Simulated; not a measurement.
Two states of MnO

```
CELL_PARAMETERS angstrom
4.51598 2.25799 2.25799
2.25799 4.51598 2.25799
2.25799 2.25799 4.51598
ATOMIC_POSITIONS crystal
Mn 0.00000 0.00000 0.00000
Mn 0.50000 0.50000 0.50000
O 0.25000 0.25000 0.25000
O 0.75000 0.75000 0.75000
```

Single point with r2SCAN, with U_eff = 3.1 eV on Mn d (all-electron-ortho-atomic projectors). Cutoff 500 eV, PAW datasets, 7×7×7 Γ-centred k mesh, fermi-dirac filling (width 0.1 eV).

State A: Mn1 up, Mn2 down (collinear spin). State B: Mn1 up, Mn2 up (collinear spin).

Compare the two self-consistent states.

State A is lower by 19.4 meV an atom at zero smearing.

```tsv
state	free energy (meV/atom)	largest moment in a small sphere (μB)	net moment (μB/cell)	gap on mesh (eV)	pressure (GPa)	largest force (eV/Å)
A	0.0	4.33	0.00	2.19	-5.2	0.00
B	19.2	4.36	10.00	0.53	-3.6	0.00
```

Origin: a known structure type with other elements, at an estimated volume, so it need not be a known compound. Caveats: an odd or shifted mesh can miss the band edges, so this level's true gap may be smaller.

Run times: of two timed runs behind this (inputs of 4 atoms), the shorter took 44 s of wall time and the longer 55 s, on one thread (processor not recorded). The program was a development build.
